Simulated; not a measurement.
# HfF4: from a guess to a relaxed structure

Where does this trial cell of HfF4 go when cell and atoms are let free?

Computed with an electronic-structure code (DFT PBE, scalar-relativistic, plane waves, PAW, unless a step's input says otherwise).

2 further runs of the same task are left out: 1 that didn't finish, 1 set aside as unsound or not needed.

**1. The starting structure**

Symmetry: P4/mmm, No. 123, tetragonal system. Conventional cell: a = 3.582 Å, b = 3.582 Å, c = 17.000 Å, α = 90.00°, β = 90.00°, γ = 90.00°. Around Hf (site symmetry 4/mmm) lie 8 F at 2.14 Å. F (site symmetry 2mm) has 2 Hf at 2.14 Å as nearest neighbours.

Coordinates:

```
CELL_PARAMETERS angstrom
3.58220 0.00000 0.00000
0.00000 3.58220 0.00000
0.00000 0.00000 17.00000
ATOMIC_POSITIONS crystal
Hf 0.50000 0.50000 0.50000
F 0.50000 0.00000 0.56915
F 0.00000 0.50000 0.43085
F 0.50000 0.00000 0.43085
F 0.00000 0.50000 0.56915
```

The cell is invented: species swapped into a sheet modelled on a layer of CeF4, with Hf on the Ce sites. The dimensions are guesses.

It is a sheet, periodic along a and b, with vacuum along c; volumes and pressures of the box carry no meaning, and space groups named for it are those of the box.

**2. The guess as it stands, on a coarse mesh**

File input.yaml:

```yaml
crystal:
  lattice:
    - [3.58219911, 0.0, 0.0]
    - [0.0, 3.58219911, 0.0]
    - [0.0, 0.0, 17.0]
  atoms:
    - { symbol: Hf, position: [0.5, 0.5, 0.5] }
    - { symbol: F, position: [0.5, 0.0, 0.56915018] }
    - { symbol: F, position: [0.0, 0.5, 0.43084982] }
    - { symbol: F, position: [0.5, 0.0, 0.43084982] }
    - { symbol: F, position: [0.0, 0.5, 0.56915018] }
  periodic: [true, true, false]
basis:
  ecutwfc: 420
kpoints:
  mp_grid: { grid: [6, 6, 1] }
hamiltonian:
  xc: pbe
scf:
  occupations: { method: gaussian, width: 0.1 }
  lower_state_search: "off"
output:
  forces: true
  stress: true
  eigenvalues: true
```

Command:

```bash
$ dft run input.yaml --threads 1 --pin off --max-ram 2048MiB --backend cpu --events-out ev --progress --plain --runs-dir out
```

The program printed, shortened:

```text
[...]
SCF converged after 7 iterations
an eigenvalue changed by more than its tolerance at an iteration that met the thresholds in force, so the SCF went on 1 time: the last check found none over its tolerance
Free energy (F): -18961.654652 eV
[...]
E sigma→0 (E₀):  -18961.654652 eV
Fermi energy:    -6.658743 eV
[...]
--- Forces (eV/Å), atoms counted from 1 ---
  atom   1  Hf     0.00000000     0.00000000     0.00000000
  atom   2  F      0.00000000     0.00000000    -0.16889002
  atom   3  F      0.00000000     0.00000000     0.16889002
  atom   4  F      0.00000000     0.00000000     0.16889002
  atom   5  F      0.00000000     0.00000000    -0.16889002
[...]
--- 2D stress c σ (N/m, compression-positive) ---
       -0.499210       0.000000       0.000000
        0.000000      -0.499210       0.000000
        0.000000       0.000000       0.000000
  P = ½ c Tr σ = -0.4992 N/m
--- Band table (eV; the first three rows and the last of 10) ---
[...]
  ° read free of the cell's end (the report's vacuum.weakly_bound_levels)
```

Wall time 14 s (1 thread of Intel Xeon Platinum 8259CL at 2.50GHz (Skylake/Cascade Lake), shared host); peak memory 0.57 GiB.

From the probe: largest force 0.17 eV/Å, gap on this mesh 5.69 eV. A guess like this is first relaxed loosely on the coarse mesh.

**3. A loose first relaxation**

Changes to input.yaml since step 2:

```diff
@@ -25 +25,6 @@
   eigenvalues: true
+relax:
+  adjacent_minimum: "off"
+  f_tol: 0.04
+  max_steps: 70
+  cell: { stress_2d_tol: 0.16 }
```

Command:

```bash
$ dft run input.yaml --threads 1 --pin off --max-ram 2048MiB --backend cpu --events-out ev --progress --plain --runs-dir out
```

The program printed:

```text
Warning: crystal.periodic: the lattice vector that does not repeat stood 0.000° off the slab's normal, 17.000 Å along it as the deck builds it. The run solves the slab on a vector along the normal, 28.502 Å long, with every atom where it was (on the deck's vector they left 14.65 Å outside them, and the widest stretch free of ions among them is 1.18 Å). A fractional position that the run reports is one of the run's cell, which starts as this one, and not of the deck's: it goes into a deck with that cell's vectors. The slab on that cell runs as it stands in a deck that lists each atom with its symbol and moment, types crystal.periodic and leaves out crystal.checkpoint, crystal.saddle_side, crystal.structure_sha256, crystal.space_group, crystal.setting, crystal.reduce_to_primitive, crystal.supercell, crystal.defects and each atom's wyckoff. Where those keys changed the vectors of the plane, lay the indices of each lattice_plane and lattice_line anew on these rows. Along the normal they count this vector already. An outside_sphere can name other atoms there (type this run's as sites). In the order of the run's atom list the slab is: crystal.lattice: [[3.58219911, 0.0, 0.0], [0.0, 3.58219911, 0.0], [0.0, 0.0, 28.50221224]]; position: [0.5, 0.5, 0.29822246527485685]; position: [0.5, 0.0, 0.339466739582457]; position: [0.0, 0.5, 0.2569781909672566]; position: [0.5, 0.0, 0.2569781909672566]; position: [0.0, 0.5, 0.339466739582457];
Warning: RAYON_NUM_THREADS=1 ignored (pool sized by the plan → 1); use --threads N
crystal.periodic: the lattice vector that does not repeat stood 0.000° off the slab's normal, 17.000 Å along it as the deck builds it. The run solves the slab on a vector along the normal, 28.502 Å long, with every atom where it was (on the deck's vector they left 14.65 Å outside them, and the widest stretch free of ions among them is 1.18 Å). A fractional position that the run reports is one of the run's cell, which starts as this one, and not of the deck's: it goes into a deck with that cell's vectors. The slab on that cell runs as it stands in a deck that lists each atom with its symbol and moment, types crystal.periodic and leaves out crystal.checkpoint, crystal.saddle_side, crystal.structure_sha256, crystal.space_group, crystal.setting, crystal.reduce_to_primitive, crystal.supercell, crystal.defects and each atom's wyckoff. Where those keys changed the vectors of the plane, lay the indices of each lattice_plane and lattice_line anew on these rows. Along the normal they count this vector already. An outside_sphere can name other atoms there (type this run's as sites). In the order of the run's atom list the slab is: crystal.lattice: [[3.58219911, 0.0, 0.0], [0.0, 3.58219911, 0.0], [0.0, 0.0, 28.50221224]]; position: [0.5, 0.5, 0.29822246527485685]; position: [0.5, 0.0, 0.339466739582457]; position: [0.0, 0.5, 0.2569781909672566]; position: [0.5, 0.0, 0.2569781909672566]; position: [0.0, 0.5, 0.339466739582457];
Engine: dft, x86_64-unknown-linux-gnu
Pseudopotentials: kind: paw
Pseudopotential: Hf, paw, valence charge 26, recommended cutoff 420 eV (normal), Hf.paw
Pseudopotential: F, paw, valence charge 7, recommended cutoff 420 eV (normal), F.paw
Functional definition: PBE
  parameter kappa = 0.804
  parameter beta = 0.06672455060314922
  exchange = pbe_x(kappa = kappa, mu = beta*pi^2/3)
  correlation = pbe_c(beta = beta)
Crystal: 5 atoms, lattice volume = 365.745 Å³
Basis set: ecut = 420 eV, 7091 PW (Γ), exchange–correlation on 48×48×384 points (8 copies of the dense FFT grid, shifted against one another)
Bands: 33, of which v1, the nominal top of the filled ones, is band 27 counted from 1 (26 counted from 0)
Symmetry: 16 space group operations
Space group: P4/mmm (ITA 123), of the structure as read, at distance tolerance 7.2e-5 Å
k-points: 10 of 36
Non-local potential: Hf, projectors of the file, l = 0: 3, l = 1: 2, l = 2: 2, l = 3: 3
Non-local potential: F, projectors of the file, l = 0: 2, l = 1: 2, l = 2: 1
PAW form: soft (Blöchl's): semilocal exchange-correlation on the pseudo side does not see the compensation charge
PAW one-centre angular grid: Hf, 590 points (default); XC on 64 Gauss nodes
PAW one-centre angular grid: F, 110 points (default); XC on 64 Gauss nodes
Initial density: superposition of atomic densities (neutral atoms: chi_scale 0, normalization atom), corrected by the library's trained network
Initial wavefunctions: pseudopotential atomic-orbital guess
Functional: x = pbe(κ = 0.804, μ = 0.2195149727645171), c = pbe(β = 0.06672455060314922)
SCF iter   1: F=—  HF=-18961.652156 eV  |F-HF|=—  |Δ(HF+E_count)|=         —  Δρ=1.33e-3  dr2=5.60e-3  ethr=1.77e-3  ⟨swp⟩=11.0  Hψ=2016  notcnv=0
preconditioner: auto → Resta (q_TF=auto, 1.983 Å⁻¹)  ε∞=1.6  [insulator: Δε(μ)=5.753 eV  Ē_g=18.501 eV  σ=0.100 eV  W_gap=1.00  n_scr=52 (ndim 8)  ℏωp=14.0 eV  f_vac=0.821  D(μ)=0.00/eV (n_scr^D=0)  ε∞_Penn≈1.6  vacuum switching on, ρ_ref=2.5e-2 e/Å³]
SCF iter   2: F=—  HF=-18961.653808 eV  |F-HF|=—  |Δ(HF+E_count)|=   1.65e-3  Δρ=8.51e-4  dr2=1.45e-3  ethr=1.04e-5  ⟨swp⟩=3.5  Hψ=890  notcnv=0  defer=5
SCF iter   3: F=—  HF=-18961.653670 eV  |F-HF|=—  |Δ(HF+E_count)|=   1.37e-4  Δρ=2.89e-4  dr2=1.24e-4  ethr=2.69e-6  ⟨swp⟩=3.5  Hψ=684  notcnv=0  defer=5
SCF iter   4: F=—  HF=-18961.653943 eV  |F-HF|=—  |Δ(HF+E_count)|=   2.73e-4  Δρ=6.43e-5  dr2=6.50e-6  ethr=2.30e-7  ⟨swp⟩=3.0  Hψ=678  notcnv=0  defer=5
SCF iter   5: F=—  HF=-18961.654652 eV  |F-HF|=—  |Δ(HF+E_count)|=   7.09e-4  Δρ=1.43e-5  dr2=2.83e-7  ethr=1.20e-8  ⟨swp⟩=3.5  Hψ=805  notcnv=0  defer=6
iter 6 did not close the SCF: its close was put off until two iterations running show no level that it waits for move by more than its bar (scf_convergence_deferred on its scf_iter line)
SCF iter   6: F=-18961.654652 eV  HF=-18961.654652 eV  |F-HF|=2.86e-8  |Δ(HF+E_count)|=   2.47e-7  Δρ=4.18e-6  dr2=2.39e-8  ethr=1.85e-10  ⟨swp⟩=17.9  Hψ=2146  notcnv=0
iter 7 did not close the SCF: its close was put off until two iterations running show no level that it waits for move by more than its bar (scf_convergence_deferred on its scf_iter line)
SCF iter   7: F=-18961.654652 eV  HF=-18961.654652 eV  |F-HF|=4.56e-9  |Δ(HF+E_count)|=   7.05e-8  Δρ=6.51e-7  dr2=1.24e-9  ethr=4.43e-11  ⟨swp⟩=6.7  Hψ=1463  notcnv=0
SCF iter   8: F=-18961.654652 eV  HF=-18961.654652 eV  |F-HF|=7.35e-10  |Δ(HF+E_count)|=   4.23e-9  Δρ=1.21e-7  dr2=2.08e-11  ethr=2.29e-12  ⟨swp⟩=4.1  Hψ=1201  notcnv=0
SCF 1 converged in 8 iterations: F = -18961.654652 eV  dr2 = 2.08e-11
relax step   1: F+E_penalty+E_count = -18961.65465230 eV  Δ(F+E_penalty+E_count) = +0.000e0 eV  max|allowed force component| = 1.689e-1 eV/Å  Δτ_max = 0.0000 Å  P = -0.499 N/m  Ω = 365.745 Å³  fix = [c, alpha, beta]  reactions: c +0.000 N/m  (8 SCF iters, dr2 threshold 1.00e-7 eV, accepted)
Crystal: 5 atoms, lattice volume = 366.045 Å³
Initial density: handed on by an earlier stage of this run
Initial wavefunctions: those handed on with the density
iter 1 solved again at ethr=6.31e-6 eV; its pass at ethr=3.10e-3 eV (dr2=3.41e-3 eV) is discarded
SCF iter   1: F=—  HF=-18961.657502 eV  |F-HF|=—  |Δ(HF+E_count)|=         —  Δρ=9.42e-4  dr2=3.49e-3  ethr=6.31e-6  ⟨swp⟩=2.8  Hψ=1357  notcnv=0
preconditioner: auto → Resta (q_TF=auto, 1.983 Å⁻¹)  ε∞=1.6  [insulator: Δε(μ)=5.708 eV  Ē_g=18.553 eV  σ=0.100 eV  W_gap=1.00  n_scr=52 (ndim 8)  ℏωp=14.0 eV  f_vac=0.823  D(μ)=0.00/eV (n_scr^D=0)  ε∞_Penn≈1.6  vacuum switching on, ρ_ref=2.5e-2 e/Å³]
SCF iter   2: F=—  HF=-18961.656171 eV  |F-HF|=—  |Δ(HF+E_count)|=   1.33e-3  Δρ=3.25e-4  dr2=2.21e-4  ethr=6.31e-6  ⟨swp⟩=2.9  Hψ=539  notcnv=0
SCF iter   3: F=—  HF=-18961.656805 eV  |F-HF|=—  |Δ(HF+E_count)|=   6.34e-4  Δρ=8.74e-5  dr2=1.08e-5  ethr=4.09e-7  ⟨swp⟩=3.1  Hψ=671  notcnv=0
SCF iter   4: F=—  HF=-18961.656803 eV  |F-HF|=—  |Δ(HF+E_count)|=   1.89e-6  Δρ=4.67e-5  dr2=1.71e-6  ethr=1.99e-8  ⟨swp⟩=3.0  Hψ=717  notcnv=0
SCF iter   5: F=-18961.656805 eV  HF=-18961.656805 eV  |F-HF|=1.02e-7  |Δ(HF+E_count)|=   1.46e-6  Δρ=1.35e-5  dr2=2.82e-7  ethr=9.26e-10  ⟨swp⟩=13.2  Hψ=1978  notcnv=0
SCF 2 converged in 5 iterations: F = -18961.656805 eV  dr2 = 2.82e-7
relax step   2: F+E_penalty+E_count = -18961.65680477 eV  Δ(F+E_penalty+E_count) = -2.152e-3 eV  max|allowed force component| = 7.915e-2 eV/Å  Δτ_max = 0.0144 Å  P = -0.197 N/m  Ω = 366.045 Å³  energy of the carried Pulay correction = -2.677e-4 eV  fix = [c, alpha, beta]  reactions: c +0.000 N/m  (5 SCF iters, dr2 threshold 5.00e-7 eV, accepted)
Crystal: 5 atoms, lattice volume = 364.983 Å³
Basis set: ecut = 420 eV, 7075 PW (Γ), exchange–correlation on 48×48×384 points (8 copies of the dense FFT grid, shifted against one another)
iter 1 solved again at ethr=7.48e-7 eV; its pass at ethr=3.10e-3 eV (dr2=4.04e-4 eV) is discarded
SCF iter   1: F=—  HF=-18961.658328 eV  |F-HF|=—  |Δ(HF+E_count)|=         —  Δρ=3.22e-4  dr2=4.05e-4  ethr=7.48e-7  ⟨swp⟩=3.1  Hψ=1616  notcnv=0
preconditioner: auto → Resta (q_TF=auto, 1.984 Å⁻¹)  ε∞=1.6  [insulator: Δε(μ)=5.730 eV  Ē_g=18.546 eV  σ=0.100 eV  W_gap=1.00  n_scr=54 (ndim 8)  ℏωp=14.0 eV  f_vac=0.822  D(μ)=0.00/eV (n_scr^D=0)  ε∞_Penn≈1.6  vacuum switching on, ρ_ref=2.5e-2 e/Å³]
SCF iter   2: F=—  HF=-18961.658196 eV  |F-HF|=—  |Δ(HF+E_count)|=   1.33e-4  Δρ=1.42e-4  dr2=3.56e-5  ethr=7.48e-7  ⟨swp⟩=2.1  Hψ=460  notcnv=0
SCF iter   3: F=—  HF=-18961.658867 eV  |F-HF|=—  |Δ(HF+E_count)|=   6.71e-4  Δρ=5.88e-5  dr2=8.71e-6  ethr=6.59e-8  ⟨swp⟩=3.1  Hψ=674  notcnv=0
SCF iter   4: F=—  HF=-18961.658865 eV  |F-HF|=—  |Δ(HF+E_count)|=   1.81e-6  Δρ=1.96e-5  dr2=4.34e-7  ethr=1.61e-8  ⟨swp⟩=3.2  Hψ=673  notcnv=0
SCF iter   5: F=-18961.658865 eV  HF=-18961.658865 eV  |F-HF|=5.81e-9  |Δ(HF+E_count)|=   3.65e-7  Δρ=2.40e-6  dr2=1.16e-8  ethr=7.25e-10  ⟨swp⟩=11.4  Hψ=1844  notcnv=0
SCF 3 converged in 5 iterations: F = -18961.658865 eV  dr2 = 1.16e-8
relax step   3: F+E_penalty+E_count = -18961.65886544 eV  Δ(F+E_penalty+E_count) = -2.061e-3 eV  max|allowed force component| = 2.014e-3 eV/Å  Δτ_max = 0.0054 Å  P = -0.043 N/m  Ω = 364.983 Å³  energy of the carried Pulay correction = +6.805e-4 eV  fix = [c, alpha, beta]  reactions: c +0.000 N/m  (5 SCF iters, dr2 threshold 3.92e-7 eV, accepted)
Initial wavefunctions: pseudopotential atomic-orbital guess (no wavefunctions were taken with the density)
iter 1 solved again at ethr=6.79e-7 eV; its pass at ethr=3.10e-3 eV (dr2=3.67e-4 eV) is discarded
SCF iter   1: F=—  HF=-18961.657398 eV  |F-HF|=—  |Δ(HF+E_count)|=         —  Δρ=1.45e-5  dr2=1.41e-7  ethr=6.79e-7  ⟨swp⟩=5.1  Hψ=3163  notcnv=0
eigensolver tolerance schedule: the retry pair's looser diagonalisation over-reported the residual by 2593.45 of it (diagonalisation noise at 1.32 of the residual, at the tolerance the schedule requests for it); recorded, not acted on — ethr = c·dr2/N_el stays at c = 1.0e-1
preconditioner: auto → Resta (q_TF=auto, 1.984 Å⁻¹)  ε∞=1.6  [insulator: Δε(μ)=5.726 eV  Ē_g=18.546 eV  σ=0.100 eV  W_gap=1.00  n_scr=54 (ndim 8)  ℏωp=14.0 eV  f_vac=0.822  D(μ)=0.00/eV (n_scr^D=0)  ε∞_Penn≈1.6  vacuum switching on, ρ_ref=2.5e-2 e/Å³]
SCF iter   2: F=—  HF=-18961.658080 eV  |F-HF|=—  |Δ(HF+E_count)|=   6.82e-4  Δρ=6.25e-6  dr2=4.64e-8  ethr=2.62e-10  ⟨swp⟩=4.9  Hψ=1090  notcnv=0
SCF iter   3: F=—  HF=-18961.658080 eV  |F-HF|=—  |Δ(HF+E_count)|=   1.15e-8  Δρ=3.21e-6  dr2=5.88e-9  ethr=8.59e-11  ⟨swp⟩=3.1  Hψ=717  notcnv=0
SCF iter   4: F=—  HF=-18961.658080 eV  |F-HF|=—  |Δ(HF+E_count)|=   6.61e-9  Δρ=7.56e-7  dr2=6.67e-10  ethr=1.09e-11  ⟨swp⟩=3.3  Hψ=653  notcnv=0
SCF iter   5: F=-18961.658080 eV  HF=-18961.658080 eV  |F-HF|=4.37e-11  |Δ(HF+E_count)|=  5.89e-10  Δρ=2.29e-7  dr2=9.26e-11  ethr=1.00e-12  ⟨swp⟩=13.9  Hψ=1964  notcnv=0
SCF 4 converged in 5 iterations: F = -18961.658080 eV  dr2 = 9.26e-11
relax step   4: F+E_penalty+E_count = -18961.65808024 eV  Δ(F+E_penalty+E_count) = +7.852e-4 eV  max|allowed force component| = 2.040e-3 eV/Å  Δτ_max = 0.0000 Å  P = -0.058 N/m  Ω = 364.983 Å³  fix = [c, alpha, beta]  reactions: c +0.000 N/m  stress off target by 5.82e-2 N/m on what of the cell is left free  SCF on the basis re-selected at this cell (its energy is not comparable with the rows above)  (5 SCF iters)
basis re-selected at this cell: Δ(F+E_penalty+E_count) = +7.852e-4 eV, ΔP = -0.015 N/m vs the last step (what re-selecting the basis moved, of the pressure what is left beyond the Pulay correction that the steps carried, after the strain that the cell walked since its last selection, with what the two solves' SCF thresholds leave and, on support functions, any second-order correction that the steps lacked; it is no measure of the basis error at this ecutwfc). This SCF's stress stands 5.82e-2 N/m from its target on what of the cell is left free (relax.cell.stress_2d_tol is 1.60e-1 N/m) and its largest allowed force component is 2.04e-3 eV/Å (relax.f_tol is 4.00e-2 eV/Å): within both
SCF converged after 5 iterations
Free energy (F): -18961.658080 eV
Harris-Foulkes:  -18961.658080 eV  (|F-HF|=4.37e-11)
Internal energy: -18961.658080 eV  (E = F + TS)
E sigma→0 (E₀):  -18961.658080 eV
Fermi energy:    -6.625112 eV
--- Per-component energies (eV) ---
  E_band       = -1170.373214
  E_kinetic    = 1239.962857
  E_local      = -132543.526162  (includes V_loc(G=0)·N_el)
  E_nonlocal   = -949.989132
  E_hartree    = 65294.677908
  E_xc         = -616.510549
  E_vxc        = -671.767752  (∫ρ·V_xc dr)
  E_paw        = -7727.120394  (= ΣΔE_a)
  E_vpaw       = 1165.582776  (= ΣTr[D̂ρ^β])
  E_aug_tail   = 0.008327  (compensation charges beyond the density's cutoff)
  E_ewald      = 56340.839065
  E_smearing   = -0.000000  (= −TS)
  E_closure    = -0.000000  (closes the sum)
  Σ components = -18961.658080   (vs F -18961.658080, Δ=0.00e0)
--- Forces (eV/Å), atoms counted from 1 ---
  atom   1  Hf     0.00000000    -0.00000000     0.00000000
  atom   2  F      0.00000000     0.00000000    -0.00204049
  atom   3  F      0.00000000     0.00000000     0.00204049
  atom   4  F      0.00000000     0.00000000     0.00204049
  atom   5  F      0.00000000     0.00000000    -0.00204049
  max |Σ_I F_I| component: 8.93e-24 eV/Å
--- 2D stress c σ (N/m, compression-positive) ---
       -0.058192       0.000000       0.000000
        0.000000      -0.058192       0.000000
        0.000000       0.000000       0.000000
  P = ½ c Tr σ = -0.0582 N/m
--- Band table (eV; the first three rows and the last of 10) ---
  k-point 0: bands = ["-69.8984", "-38.7317", "-38.4523", "-38.4523", "-31.0134", "-30.1842", "-29.8645", "-29.5273", "-19.7788", "-19.7788", "-19.7626", "-19.7402", "-19.7402", "-19.7391", "-19.6830", "-13.7514", "-13.7514", "-13.6194", "-12.7974", "-12.3349", "-12.3349", "-10.7332", "-10.4128", "-10.4128", "-10.2095", "-10.2095", "-10.0325", "-3.6994", "-3.6260", "-1.6855 (-1.6855°)", "-0.4407 (-0.4425°)", "-0.0386", "0.1069"]
  k-point 1: bands = ["-69.8970", "-38.7058", "-38.5598", "-38.4494", "-30.8733", "-30.1225", "-29.8957", "-29.5904", "-19.7776", "-19.7731", "-19.7652", "-19.7469", "-19.7413", "-19.7378", "-19.7007", "-13.6626", "-13.4564", "-13.3821", "-13.0024", "-12.2695", "-12.2314", "-10.7377", "-10.7294", "-10.6566", "-10.3328", "-10.2862", "-10.0998", "-3.5430", "-3.5303", "-1.1922 (-1.1922°)", "-0.3946 (-0.3948°)", "-0.0939", "0.2069"]
  k-point 2: bands = ["-69.8944", "-38.7622", "-38.6530", "-38.4436", "-30.6621", "-30.0055", "-29.9386", "-29.6664", "-19.7760", "-19.7754", "-19.7653", "-19.7538", "-19.7457", "-19.7326", "-19.7252", "-13.4633", "-13.4383", "-12.9944", "-12.4873", "-12.1006", "-12.0648", "-11.3024", "-11.1855", "-10.7936", "-10.6012", "-10.4835", "-10.2700", "-3.6119", "-3.2333", "-1.0728", "-0.4926 (-0.4926°)", "0.4516", "0.4526"]
  k-point 9: bands = ["-69.8877", "-38.8425", "-38.8425", "-38.5217", "-30.0529", "-30.0529", "-29.7926", "-29.7926", "-19.7956", "-19.7799", "-19.7660", "-19.7660", "-19.7593", "-19.7319", "-19.7319", "-14.3506", "-13.7665", "-12.6434", "-12.2372", "-12.0326", "-12.0004", "-12.0004", "-10.6565", "-10.6565", "-10.6291", "-9.7674", "-9.4872", "-3.5740", "-3.3167", "-1.9154", "-1.9154", "-0.1878", "4.1882"]
  ° read free of the cell's end (the report's vacuum.weakly_bound_levels)
--- Relaxed structure (3 steps of the walk, 3 accepted, 1 SCFs on fresh bases) ---
  F+E_penalty+E_count = -18961.65808024 eV   max|allowed force component| = 2.040e-3 eV/Å   (the final SCF, on the basis selected at the relaxed cell)
  cell:  # Å, volume = 364.9825 Å³
    - [3.57846478543059, -1.2058895989368668e-35, 0.0]
    - [-1.2058895989368668e-35, 3.57846478543059, 0.0]
    - [0.0, 0.0, 28.50221224]
  atoms:
    - { symbol: Hf, position: [0.5, 0.5, 0.2982224652748569] }
    - { symbol: F, position: [0.5, -5.8804265536025385e-37, 0.33915261138695046] }
    - { symbol: F, position: [-8.820639830403811e-37, 0.5, 0.2572923191627632] }
    - { symbol: F, position: [0.5, -5.8804265536025385e-37, 0.2572923191627632] }
    - { symbol: F, position: [-8.820639830403811e-37, 0.5, 0.33915261138695046] }
```

Wall time 57 s (1 thread of Intel Xeon Platinum 8259CL at 2.50GHz (Skylake/Cascade Lake), shared host); peak memory 0.59 GiB.

Step by step:

```
step  energy from step 1 (eV/cell)  largest force component (eV/Å)  area (Å²)
   1                        0.0000                          0.1689     12.832
   2                       -0.0022                          0.0792     12.843
   3                       -0.0042                          0.0020     12.805
   4                       -0.0034                          0.0020     12.805
```

Step 1 is the start. The plane-wave basis is chosen anew at step 4, where the geometry repeats and the energy can jump. The program itself set the box along c to 28.5 Å, to cut off the images.

```csv
,before,after
a (Å),3.582,3.578
b (Å),3.582,3.578
γ (°),90.0,90.0
area (Å²/atom),2.57,2.56
thickness between outermost nuclei (Å),2.35,2.33
shortest distance (Å),2.142,2.136
layer group,p4/mmm (No. 61),p4/mmm (No. 61)
```

(Part 1 of 2 ends here.)
